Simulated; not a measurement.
Cu Kα1 powder pattern (kinematic, no thermal factors).
2θ (°) (relative intensity): 19.87 (10), 28.24 (31), 34.77 (100), 40.37 (4), 45.38 (52), 50.00 (29), 54.32 (1), 58.41 (12), 62.34 (34), 66.13 (1), 69.81 (6), 73.40 (9), 76.93 (5), 83.86 (30), 87.28 (3)

The pattern is computed from a structure relaxed with DFT PBE, scalar-relativistic, plane waves, PAW. No spin polarisation. Its elements are Ga.

Problem. Give the structure.

Solution. Ga.
Space group Im-3m (No. 229). a = 6.314 Å, b = 6.314 Å, c = 6.314 Å, α = 90.00°, β = 90.00°, γ = 90.00°
```
atom  site  symmetry       x       y       z
  Ga   12e      4m.m  0.3058  0.0000  0.0000
```

A pattern alone doesn't exclude other cells with like lines; this is the one computed.

The cell was found from a structure generator's guess, not taken from experiment.

Time and hardware: of two of the runs behind this (inputs of 6 atoms), the shorter took 28 s of wall time and the longer 60 s, on one thread of Arm Neoverse V2. The hosts were shared with other jobs. The program was a development build.
